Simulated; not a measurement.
Here is an unrelaxed guess for Ga₂O.

```
Ga O
1.0
     1.36424   -2.36283    0.00000
     1.36424    2.36283    0.00000
     0.00000    0.00000    6.39883
Ga O
2 1
Direct
  0.00000 0.50000 0.34000
  0.50000 0.00000 0.66000
  0.00000 0.00000 0.00000
```

Theory: DFT PBE, scalar-relativistic, plane waves, PAW. Settings: cutoff 420 eV, Γ-centred mesh 6×6×4 on the computed 3-atom cell, Gaussian smearing of 0.10 eV; collinear spin from starting moments 0.0 0.0 1.0 μB.

Energies over the elements count from the elements' standard structures at the same level (O₂ as a molecule), with no fitted energy shifts.

Question: How far from equilibrium is it?

Answer: The pressure is 8.6 GPa (the mean over three directions, positive in compression), the largest force is 4.06 eV/Å, and the energy is +0.44 eV/atom against the elements. The shortest distance is 2.46 Å.

Question: Is it a good guess?

Answer: A poor one: relaxing gains about 1.1 eV/atom (the start's value is from the coarse mesh, so the gain is rough) in 41 ionic steps and ends at −0.70 eV/atom on the finer mesh. The symmetry goes from C222 (No. 21) to P-4m2 (No. 115). The volume per atom grows by 28.9 %, from 13.8 to 17.7 Å³. The shortest distance goes from 2.46 Å (Ga–Ga) to 2.06 Å (Ga–O). Conventional cell: a = 2.912 Å, c = 6.273 Å. Ga is surrounded by 2 O at 2.06 Å; O is surrounded by 4 Ga at 2.06 Å.

The last run used a 16×16×8 mesh (in the run's order of axes) for its 3-atom cell and Gaussian smearing of 0.10 eV. The end has C222 (No. 21) at a tolerance of 0.01 Å; the cell shown is made exact in the group found at 0.05 Å. No dispersion correction is applied, so the spacing and binding between layers, chains or molecules are poorly described. The cell is a metal run without spin; a magnetic state may lie lower. The relaxation can't lower the symmetry of the start, and the grade says only how near the guess is to its own end. A structure relaxed within its symmetry needn't be a true minimum.

Wall times with 3 atoms in the input, where recorded: PBE single point, 3.2 s; PBE cell relaxation (2 runs), 58 s to 3.8 min each. They ran on one thread of AMD EPYC 9R45 (Zen 5). Launch command: `dft run input.yaml --threads 1 --pin off --max-ram 2560MiB --backend cpu --events-out ev --progress --plain --runs-dir out`. The times give a sense of scale, and aren't a controlled comparison. The hosts were shared with other jobs. The program was a development build.
